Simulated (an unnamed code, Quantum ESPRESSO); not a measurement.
# honeycomb AlN, layer by layer, part 4 of 7

Aim: screening, gap and ionisation potential of honeycomb AlN against the number of layers.

Quantum ESPRESSO 7.5; plane-wave DFT, PBE, PseudoDojo norm-conserving pseudopotentials; geometry by the unnamed code with PAW datasets.

So far. Step 6 (Electrostatic potential, 1 layer): The slope in the vacuum is 0.100 eV/Å for an applied 0.10 V/Å, as it should be. Step 7 (Band structure, 1 layer: no field): Along this path the valence top lies at K and the conduction bottom at Γ.

## 9. Geometry from the unnamed code, 2 layers

Level of this step: plane-wave DFT, PBE-D3(BJ), unnamed-code PAW (unnamed code).

System of this step: honeycomb AlN, 2 layers, AA' stacking. The cell holds 4 atoms: 2 N and 2 Al. Its edges and angles: a = 3.130 Å, b = 3.130 Å, c = 20.300 Å, α = 90.0°, β = 90.0°, γ = 120.0°. It derives from AlN. Vacuum lies along c.

input.yaml reads:

```yaml
crystal:
  lattice:
    - [3.13, 0.0, 0.0]
    - [-1.565, 2.7106595138, 0.0]
    - [0.0, 0.0, 20.3]
  atoms:
    - { symbol: "N", position: [0.6666666667, 0.3333333333, 0.4187192118] }
    - { symbol: Al, position: [0.3333333333, 0.6666666667, 0.4187192118] }
    - { symbol: "N", position: [0.3333333333, 0.6666666667, 0.5812807882] }
    - { symbol: Al, position: [0.6666666667, 0.3333333333, 0.5812807882] }
kpoints:
  mp_grid: { grid: [12, 12, 1] }
hamiltonian:
  xc: pbe
  dispersion: d3bj
scf:
  occupations: { method: fermi_dirac, width: 0.05 }
  convergence: { dr2_threshold: 1.0e-08 }
efield:
  axis: 3
  dipole_correction: true
  ramp_position: 0.97
  ramp_width: 0.04
relax:
  f_tol: 0.01
  cell: { fix: [c, alpha, beta] }
output:
  write_potential: true
  write_density: true
  volumetric_format: npy
```

On the command line:

```sh
dft run input.yaml --threads 4 --pin off --max-ram 8192MiB --backend cpu --events-out ev --progress --plain --runs-dir out
```

Numbers of over 12 decimals in the logs are rounded to 6 here.

The log of the run:

```text
[...]
Crystal: 4 atoms, lattice volume = 172.233 Å³
Basis set: ecut = 420 eV, 3343 PW (Γ), exchange–correlation on 48×48×288 points (8 copies of the dense FFT grid, shifted against one another)
Bands: 12, of which v1, the nominal top of the filled ones, is band 8 counted from 1 (7 counted from 0)
Symmetry: 6 space group operations
k-points: 19 of 144 (time reversal used)
[...]
SCF iter   1: F=—  HF=-1847.195914 eV  |F-HF|=—  |Δ(HF+E_count)|=         —  Δρ=1.30e-3  dr2=8.43e-3  ethr=1.77e-3  p=-0.000 e·Å  D=-4.11e-5 V/Å  ΔV_dip=0.00 eV  dr2_dipole=3.21e-9  V_vac-E_F(+/−)=3.80/3.80 eV  ⟨swp⟩=7.3  Hψ=1745  notcnv=0
[...]
SCF iter   8: F=-1847.196568 eV  HF=-1847.196568 eV  |F-HF|=4.85e-9  |Δ(HF+E_count)|=   4.92e-8  Δρ=1.47e-6  dr2=2.82e-9  ethr=6.25e-11  p=0.000 e·Å  D=5.42e-6 V/Å  ΔV_dip=-0.00 eV  dr2_dipole=2.22e-10  V_vac-E_F(+/−)=3.92/3.92 eV  ⟨swp⟩=7.0  Hψ=1479  notcnv=0
SCF 1 converged in 8 iterations: F = -1847.196568 eV  dr2 = 2.82e-9
[...]
relax step   1: F+E_penalty+E_count = -1847.19656763 eV  Δ(F+E_penalty+E_count) = +0.000e0 eV  max|allowed force component| = 4.228e-1 eV/Å  Δτ_max = 0.0000 Å  P = -0.532 GPa  Ω = 172.233 Å³  fix = [c, alpha, beta]  reactions: c -1.180 GPa  (8 SCF iters, accepted)
Crystal: 4 atoms, lattice volume = 172.074 Å³
[...]
SCF iter   1: F=—  HF=-1847.478996 eV  |F-HF|=—  |Δ(HF+E_count)|=         —  Δρ=1.22e-2  dr2=5.00e-1  ethr=3.10e-3  p=0.000 e·Å  D=5.56e-6 V/Å  ΔV_dip=-0.00 eV  dr2_dipole=3.75e-9  V_vac-E_F(+/−)=3.84/3.84 eV  ⟨swp⟩=8.4  Hψ=1715  notcnv=0
[...]
SCF iter   9: F=-1847.368581 eV  HF=-1847.368581 eV  |F-HF|=1.27e-9  |Δ(HF+E_count)|=   3.76e-8  Δρ=1.38e-6  dr2=2.39e-9  ethr=6.25e-11  p=-0.000 e·Å  D=-7.95e-6 V/Å  ΔV_dip=0.00 eV  dr2_dipole=3.80e-11  V_vac-E_F(+/−)=4.03/4.03 eV  ⟨swp⟩=9.0  Hψ=1451  notcnv=0
SCF 2 converged in 9 iterations: F = -1847.368581 eV  dr2 = 2.39e-9
[...]
relax step   2: F+E_penalty+E_count = -1847.36858130 eV  Δ(F+E_penalty+E_count) = -1.720e-1 eV  max|allowed force component| = 3.054e-1 eV/Å  Δτ_max = 0.1946 Å  P = -0.345 GPa  Ω = 172.074 Å³  energy of the carried Pulay correction = +1.164e-4 eV  fix = [c, alpha, beta]  reactions: c -1.629 GPa  (9 SCF iters, accepted)
Crystal: 4 atoms, lattice volume = 172.293 Å³
SCF iter   1: F=—  HF=-1847.945297 eV  |F-HF|=—  |Δ(HF+E_count)|=         —  Δρ=1.70e-2  dr2=1.13e0  ethr=3.10e-3  p=-0.000 e·Å  D=-8.09e-6 V/Å  ΔV_dip=0.00 eV  dr2_dipole=5.48e-9  V_vac-E_F(+/−)=3.86/3.86 eV  ⟨swp⟩=9.3  Hψ=1921  notcnv=0
[...]
SCF iter   9: F=-1847.638292 eV  HF=-1847.638292 eV  |F-HF|=1.27e-9  |Δ(HF+E_count)|=   9.34e-8  Δρ=1.63e-6  dr2=5.50e-9  ethr=6.25e-11  p=0.000 e·Å  D=1.28e-5 V/Å  ΔV_dip=-0.00 eV  dr2_dipole=1.56e-10  V_vac-E_F(+/−)=3.83/3.83 eV  ⟨swp⟩=7.5  Hψ=1657  notcnv=0
SCF 3 converged in 9 iterations: F = -1847.638292 eV  dr2 = 5.50e-9
[...]
relax step   3: F+E_penalty+E_count = -1847.63829234 eV  Δ(F+E_penalty+E_count) = -2.697e-1 eV  max|allowed force component| = 5.896e-1 eV/Å  Δτ_max = 0.1952 Å  P = +0.169 GPa  Ω = 172.293 Å³  energy of the carried Pulay correction = -4.434e-5 eV  fix = [c, alpha, beta]  reactions: c -1.816 GPa  (9 SCF iters, accepted)
[... from here on, the SCF cycles and remarks between the steps are left out ...]
relax step   4: F+E_penalty+E_count = -1847.82795735 eV  Δ(F+E_penalty+E_count) = -1.897e-1 eV  max|allowed force component| = 4.178e-1 eV/Å  Δτ_max = 0.1323 Å  P = +0.610 GPa  Ω = 173.072 Å³  energy of the carried Pulay correction = -6.135e-4 eV  fix = [c, alpha, beta]  reactions: c -1.490 GPa  (9 SCF iters, accepted)
relax step   5: F+E_penalty+E_count = -1847.85320470 eV  Δ(F+E_penalty+E_count) = -2.525e-2 eV  max|allowed force component| = 7.888e-1 eV/Å  Δτ_max = 0.1953 Å  P = +0.671 GPa  Ω = 181.975 Å³  energy of the carried Pulay correction = -6.942e-3 eV  fix = [c, alpha, beta]  reactions: c +2.585 GPa  (9 SCF iters, accepted)
relax step   6: F+E_penalty+E_count = -1847.86018848 eV  Δ(F+E_penalty+E_count) = -6.984e-3 eV  max|allowed force component| = 4.297e-1 eV/Å  Δτ_max = 0.1365 Å  P = -2.253 GPa  Ω = 183.200 Å³  energy of the carried Pulay correction = -7.788e-3 eV  fix = [c, alpha, beta]  reactions: c -1.621 GPa  (10 SCF iters, accepted)
relax step   7: F+E_penalty+E_count = -1847.86706419 eV  Δ(F+E_penalty+E_count) = -6.876e-3 eV  max|allowed force component| = 8.170e-1 eV/Å  Δτ_max = 0.0985 Å  P = +1.469 GPa  Ω = 174.765 Å³  energy of the carried Pulay correction = -1.842e-3 eV  fix = [c, alpha, beta]  reactions: c +0.352 GPa  (9 SCF iters, accepted)
relax step   8: F+E_penalty+E_count = -1847.95288414 eV  Δ(F+E_penalty+E_count) = -8.582e-2 eV  max|allowed force component| = 2.418e-2 eV/Å  Δτ_max = 0.0493 Å  P = +0.091 GPa  Ω = 178.605 Å³  energy of the carried Pulay correction = -4.584e-3 eV  fix = [c, alpha, beta]  reactions: c -0.023 GPa  (8 SCF iters, accepted)
relax step   9: F+E_penalty+E_count = -1847.95287164 eV  Δ(F+E_penalty+E_count) = +1.250e-5 eV  max|allowed force component| = 1.167e-3 eV/Å  Δτ_max = 0.0021 Å  P = -0.002 GPa  Ω = 178.938 Å³  energy of the carried Pulay correction = -4.819e-3 eV  fix = [c, alpha, beta]  reactions: c -0.021 GPa  (7 SCF iters, accepted)
relax step  10: F+E_penalty+E_count = -1847.95911688 eV  Δ(F+E_penalty+E_count) = -6.245e-3 eV  max|allowed force component| = 1.260e-3 eV/Å  Δτ_max = 0.0000 Å  P = +0.053 GPa  Ω = 178.938 Å³  fix = [c, alpha, beta]  reactions: c -0.001 GPa  stress off target by 7.94e-2 GPa on what of the cell is left free  SCF on the basis re-selected at this cell (its energy is not comparable with the rows above)  (5 SCF iters)
relax step  11: F+E_penalty+E_count = -1847.95902867 eV  Δ(F+E_penalty+E_count) = +8.821e-5 eV  max|allowed force component| = 6.319e-4 eV/Å  Δτ_max = 0.0005 Å  P = -0.000 GPa  Ω = 179.126 Å³  energy of the carried Pulay correction = -1.352e-4 eV  fix = [c, alpha, beta]  reactions: c -0.003 GPa  (6 SCF iters, accepted)
[...]
SCF iter   4: F=-1847.959202 eV  HF=-1847.959202 eV  |F-HF|=3.27e-9  |Δ(HF+E_count)|=   2.87e-8  Δρ=6.03e-7  dr2=8.88e-10  ethr=2.31e-11  p=0.000 e·Å  D=1.65e-5 V/Å  ΔV_dip=-0.00 eV  dr2_dipole=1.07e-10  V_vac-E_F(+/−)=3.73/3.73 eV  ⟨swp⟩=7.3  Hψ=1557  notcnv=0
SCF 12 converged in 4 iterations: F = -1847.959202 eV  dr2 = 8.88e-10
relax step  12: F+E_penalty+E_count = -1847.95920174 eV  Δ(F+E_penalty+E_count) = -1.731e-4 eV  max|allowed force component| = 6.143e-4 eV/Å  Δτ_max = 0.0000 Å  P = +0.000 GPa  Ω = 179.126 Å³  fix = [c, alpha, beta]  reactions: c -0.003 GPa  stress off target by 2.00e-3 GPa on what of the cell is left free  SCF on the basis re-selected at this cell (its energy is not comparable with the rows above)  (4 SCF iters)
[...]
SCF converged after 4 iterations
an eigenvalue changed by more than its tolerance at an iteration that met the thresholds in force, so the SCF went on 1 time: the last check found none over its tolerance
Free energy (F): -1847.959202 eV
[...]
Internal energy: -1847.959202 eV  (E = F + TS)
E sigma→0 (E₀):  -1847.959202 eV
Fermi energy:    -0.748796 eV
Dipole field:    D = 0.000031 V/Å  (p = 0.000031 e·Å, saw-weighted, corrected)
Work function:   Φ+ = 3.7293 eV   Φ− = 3.7299 eV
[...]
--- Forces (eV/Å), atoms counted from 1 ---
  atom   1  N      0.00000000    -0.00000000    -0.00007300
  atom   2  Al    -0.00000000     0.00000000     0.00019088
  atom   3  N     -0.00000000     0.00000000     0.00047972
  atom   4  Al     0.00000000    -0.00000000    -0.00061980
  max |Σ_I F_I| component: 2.22e-5 eV/Å
--- Stress (GPa, compression-positive) ---
        0.002001       0.000000       0.000000
        0.000000       0.002001      -0.000000
        0.000000       0.000000      -0.002979
  P = ⅓ Tr σ = 0.0003 GPa (0.003 kbar)
--- Band table (eV; the first three rows and the last of 19) ---
  k-point 0: bands = [... 4 lower, -4.0371, -3.5285, -3.3474, -3.3474, 0.9556, 2.2725, 2.9041, 3.6835]
  k-point 1: bands = [... 4 lower, -4.1310, -3.6968, -3.3614, -3.1875, 1.2415, 2.3400, 3.0633, 3.8187]
  k-point 2: bands = [... 4 lower, -4.4415, -4.3579, -3.4194, -2.8657, 1.8649, 2.5148, 3.5134, 4.0910]
  k-point 18: bands = [... 4 lower, -6.9452, -5.4659, -3.3127, -3.3125, 4.2725, 4.5069, 4.5073, 6.0962]
--- Relaxed structure (10 steps of the walk, 10 accepted, 2 SCFs on fresh bases) ---
[...]
cell:  # Å, volume = 179.1260 Å³
    - [3.192023, 4.5906043052257345e-18, 0]
    - [-1.596011, 2.764373, 0]
    - [0, 0, 20.3]
  atoms:
    - { symbol: N, position: [0.666667, 0.333333, 0.444650] }
    - { symbol: Al, position: [0.333333, 0.666667, 0.450400] }
    - { symbol: N, position: [0.333333, 0.666667, 0.555349] }
    - { symbol: Al, position: [0.666667, 0.333333, 0.549601] }
```

Run time: 14 s. Hardware: 4 threads of Arm Neoverse V1, shared host; peak memory 0.41 GiB.

Relaxation path:

| step | energy less that of the first step (eV) | largest force component (eV/Å) | pressure (GPa) | volume (Å³) |
| --- | --- | --- | --- | --- |
| 1 | 0.0000 | 0.4228 | -0.53 | 172.23 |
| 2 | -0.1720 | 0.3054 | -0.34 | 172.07 |
| 3 | -0.4417 | 0.5896 | 0.17 | 172.29 |
| 4 | -0.6314 | 0.4178 | 0.61 | 173.07 |
| 5 | -0.6566 | 0.7888 | 0.67 | 181.98 |
| 6 | -0.6636 | 0.4297 | -2.25 | 183.20 |
| 7 | -0.6705 | 0.8170 | 1.47 | 174.77 |
| 8 | -0.7563 | 0.0242 | 0.09 | 178.61 |
| 9 | -0.7563 | 0.0012 | 0.00 | 178.94 |
| 10* | -0.7625 | 0.0013 | 0.05 | 178.94 |
| 11 | -0.7625 | 0.0006 | 0.00 | 179.13 |
| 12* | -0.7626 | 0.0006 | 0.00 | 179.13 |

Relaxation steps marked * repeat the geometry before them on a plane-wave basis chosen anew for their cell, so energy and pressure can jump there.

Forces are held to the 6 operations that the run works with; a distortion that breaks them can't arise in this run.

| cell as run | before | after | change |
| --- | --- | --- | --- |
| a (Å) | 3.130 | 3.192 | +2.0 % |
| b (Å) | 3.130 | 3.192 | +2.0 % |

The atoms that moved most (Å, along periodic axes as changes of fractional coordinates times the final cell, across vacuum about the mean position):

| atom | dx | dy | dz | length |
| --- | --- | --- | --- | --- |
| Al2 | 0.000 | 0.000 | 0.643 | 0.643 |
| Al4 | 0.000 | 0.000 | -0.643 | 0.643 |
| N3 | 0.000 | 0.000 | -0.526 | 0.526 |
| N1 | 0.000 | 0.000 | 0.526 | 0.526 |

Final coordinates:

```xyz
4
Lattice="3.1920 0.0000 0.0000 -1.5960 2.7644 0.0000 0.0000 0.0000 20.3000" Properties=species:S:1:pos:R:3
N     1.5960    0.9215    9.0264
Al    0.0000    1.8429    9.1431
N     0.0000    1.8429   11.2736
Al    1.5960    0.9215   11.1569
```

Numbers from this step:

- free energy: -1847.9592 eV
- Fermi energy: -0.7488 eV
- gap by band count: 3.559 eV
- dipole along the normal: 3.09e-5 e·Å
- vacuum level at the upper face over a Fermi level inside the gap: 3.729 eV
- vacuum level at the lower face over a Fermi level inside the gap: 3.730 eV

## 10. Ground state, 2 layers: no field

Level of this step: plane-wave DFT, PBE, PseudoDojo norm-conserving pseudopotentials (Quantum ESPRESSO 7.5).

n2.f0.in reads:

```
&control
  prefix = 'n2.f0'
  outdir = './out'
  pseudo_dir = './pseudo'
  calculation = 'scf'
  tprnfor = .true.
  tefield = .true.
  dipfield = .true.
/
&system
  ibrav = 0
  nat = 4
  ntyp = 2
  ecutwfc = 72
  ecutrho = 288
  occupations = 'smearing'
  smearing = 'fd'
  degauss = 0.004
  edir = 3
  emaxpos = 0.97
  eopreg = 0.04
  eamp = 0.0
  nbnd = 12
/
&electrons
  conv_thr = 1e-09
  mixing_beta = 0.4
  electron_maxstep = 120
  mixing_mode = 'plain'
/
ATOMIC_SPECIES
  N   14.0070  N.dojo-sr-pbe-0.4.1-standard.upf
  Al  26.9815  Al.dojo-sr-pbe-0.4.1-standard.upf
CELL_PARAMETERS angstrom
  3.19202273148911 0.00000000000000 0.00000000000000
  -1.59601136574455 2.76437277492696 0.00000000000000
  0.00000000000000 0.00000000000000 20.30000000000000
ATOMIC_POSITIONS crystal
  N   0.666666666667 0.333333333333 0.444650160394
  Al  0.333333333333 0.666666666667 0.450400038191
  N   0.333333333333 0.666666666667 0.555348877579
  Al  0.666666666667 0.333333333333 0.549600923836
K_POINTS automatic
  12 12 1 0 0 0
```

On the command line:

```sh
OMP_NUM_THREADS=1 mpirun -n 4 pw.x -nk 4 -in n2.f0.in > n2.f0.out
```

The log of the run:

```text
[banner, memory and clock lines left out]
Program PWSCF v.7.5 starts
[...]
number of electrons       =        16.00
     number of Kohn-Sham states=           12
     kinetic-energy cutoff     =      72.0000  Ry
     charge density cutoff     =     288.0000  Ry
[...]
number of k points=    74  Fermi-Dirac smearing, width (Ry)=  0.0040
[...]
Dense  grid:    99747 G-vectors     FFT dimensions: (  36,  36, 216)
[...]
negative rho (up, down):  7.488E-05 0.000E+00
[...]
Starting wfcs are   16 randomized atomic wfcs
[...]
negative rho (up, down):  3.462E-05 0.000E+00
[...]
estimated scf accuracy    <       1.46420673 Ry
[...]
negative rho (up, down):  1.931E-05 0.000E+00
[...]
estimated scf accuracy    <       0.04589764 Ry
[...]
negative rho (up, down):  6.142E-07 0.000E+00
[...]
estimated scf accuracy    <       0.01541875 Ry
[...]
negative rho (up, down):  2.429E-07 0.000E+00
[...]
estimated scf accuracy    <       0.00416558 Ry
[...]
negative rho (up, down):  1.260E-07 0.000E+00
[...]
estimated scf accuracy    <       0.00335899 Ry
[...]
negative rho (up, down):  6.483E-08 0.000E+00
[...]
estimated scf accuracy    <       0.00031013 Ry
[...]
estimated scf accuracy    <       0.00010266 Ry
[...]
estimated scf accuracy    <       0.00000066 Ry
[...]
estimated scf accuracy    <       0.00000043 Ry
[...]
estimated scf accuracy    <       0.00000170 Ry
[...]
estimated scf accuracy    <       0.00000013 Ry
[...]
estimated scf accuracy    <       0.00000004 Ry
[...]
Total length         36.8270 bohr
[...]
estimated scf accuracy    <          2.7E-09 Ry
[...]
Computed dipole along edir(3) :
        Dipole                0.0000 Ry au,          0.0001 Debye
        Dipole field          0.0000 Ry au,
        Potential amp.       -0.0000 Ry
        Total length         36.8270 bohr
[...]
the Fermi energy is    -0.9203 ev
!    total energy              =     -51.08796433 Ry
     estimated scf accuracy    <          1.5E-11 Ry
     smearing contrib. (-TS)   =      -0.00000000 Ry
     internal energy E=F+TS    =     -51.08796433 Ry
[...]
one-electron contribution =    -418.73064388 Ry
     hartree contribution      =     213.97244342 Ry
     xc contribution           =     -16.89618724 Ry
     ewald contribution        =     170.56642338 Ry
     electric field correction =       0.00000000 Ry
     convergence has been achieved in  14 iterations
[...]
Total force =     0.001967     Total SCF correction =     0.000004
[...]
```

Read from the output:

| Property | Result |
| --- | --- |
| free energy | -695.0872 eV |
| Fermi energy | -0.9203 eV |
| dipole along the normal | 2.08e-5 e·Å |
| valence top, on the run's zero | -2.611 eV |
| conduction bottom, on the run's zero | 0.9581 eV |
| gap by band count | 3.569 eV |

## 11. Electrostatic potential, 2 layers

n2.f0.pot.in reads:

```
&inputpp
  prefix = 'n2.f0'
  outdir = './out'
  filplot = 'n2.f0.pot.dat'
  plot_num = 11
/
```

On the command line:

```sh
OMP_NUM_THREADS=1 mpirun -n 4 pp.x -in n2.f0.pot.in > n2.f0.pot.out
```

Numbers from this step:

| Property | Result |
| --- | --- |
| slope of the potential above | 2.94e-5 eV/Å |
| upper vacuum line continued to the top atoms, over the valence top | 5.589 eV |
| slope of the potential below | -2.35e-5 eV/Å |
| lower vacuum line continued to the bottom atoms, over the valence top | 5.590 eV |
| vacuum level at the upper face over the valence top of the mesh | 5.589 eV |
| vacuum level at the lower face over the valence top of the mesh | 5.590 eV |

## 12. Self-consistent run, 2 layers: field 0.1 V/Å

n2.f1.in, as its differences from the input of step 10:

```diff
@@ -1,3 +1,3 @@
 &control
-  prefix = 'n2.f0'
+  prefix = 'n2.f1'
   outdir = './out'
@@ -21,3 +21,3 @@
   eopreg = 0.04
-  eamp = 0.0
+  eamp = 0.00194469
   nbnd = 12
@@ -29,2 +29,3 @@
   mixing_mode = 'plain'
+  startingpot = 'file'
 /
```

On the command line:

```sh
cp -r out/n2.f0.save out/n2.f1.save
OMP_NUM_THREADS=1 mpirun -n 4 pw.x -nk 4 -in n2.f1.in > n2.f1.out
```

The log of the run:

```text
[banner, memory and clock lines left out]
Program PWSCF v.7.5 starts
[...]
number of electrons       =        16.00
     number of Kohn-Sham states=           12
     kinetic-energy cutoff     =      72.0000  Ry
     charge density cutoff     =     288.0000  Ry
[...]
number of k points=    74  Fermi-Dirac smearing, width (Ry)=  0.0040
[...]
Dense  grid:    99747 G-vectors     FFT dimensions: (  36,  36, 216)
     The initial density is read from file :
[...]
Starting wfcs are   16 randomized atomic wfcs
[...]
estimated scf accuracy    <       0.00108185 Ry
[...]
estimated scf accuracy    <       0.00060106 Ry
[...]
estimated scf accuracy    <       0.00000749 Ry
[...]
estimated scf accuracy    <       0.00001217 Ry
[...]
estimated scf accuracy    <       0.00000016 Ry
[...]
estimated scf accuracy    <       0.00000198 Ry
[...]
estimated scf accuracy    <       0.00000002 Ry
[...]
Computed dipole along edir(3) :
        Dipole                0.0398 Ry au,          0.1012 Debye
        Dipole field          0.0004 Ry au,
        E field amplitude [Ha a.u.]:  1.9447E-03
        Potential amp.        0.1128 Ry
        Total length         36.8270 bohr
[...]
the Fermi energy is    -0.9918 ev
!    total energy              =     -51.08804166 Ry
     estimated scf accuracy    <          6.1E-10 Ry
     smearing contrib. (-TS)   =      -0.00000000 Ry
     internal energy E=F+TS    =     -51.08804166 Ry
[...]
one-electron contribution =    -418.72987433 Ry
     hartree contribution      =     213.97169274 Ry
     xc contribution           =     -16.89614511 Ry
     ewald contribution        =     170.56642338 Ry
     electric field correction =      -0.00013833 Ry
     convergence has been achieved in   8 iterations
[...]
Total force =     0.004242     Total SCF correction =     0.000054
[...]
```

Read from the output:

```
free energy                          : -695.0882 eV
Fermi energy                         : -0.9918 eV
dipole along the normal              : 0.02107 e·Å
valence top, on the run's zero       : -2.595 eV
conduction bottom, on the run's zero : 0.9657 eV
gap by band count                    : 3.561 eV
```

## 13. Potential by pp.x, 2 layers

n2.f1.pot.in reads:

```
&inputpp
  prefix = 'n2.f1'
  outdir = './out'
  filplot = 'n2.f1.pot.dat'
  plot_num = 11
/
```

On the command line:

```sh
OMP_NUM_THREADS=1 mpirun -n 4 pp.x -in n2.f1.pot.in > n2.f1.pot.out
```

Read from the output:

```
slope of the potential above                                          : 0.1000 eV/Å
upper vacuum line continued to the top atoms, over the valence top    : 5.487 eV
slope of the potential below                                          : 0.09997 eV/Å
lower vacuum line continued to the bottom atoms, over the valence top : 5.694 eV
```

The slope in the vacuum is 0.100 eV/Å for an applied 0.10 V/Å, as it should be.

(Continued in part 5 of 7.)

[Logs are printed without paths, hosts, clocks, repeated set-up lines and the standing remarks that a program may print on its own settings, such as how far it seeks lower states.]

[Hosts, paths, dates, database ids (printed as entryN), source tags and the programs' standing remarks are cut or masked in the printed files.]

[Maps of the electrostatic potential energy from the unnamed code leave out the sawtooth potential of an applied field or a dipole correction, so their vacuum need not be flat; planar profiles and work functions include it.]
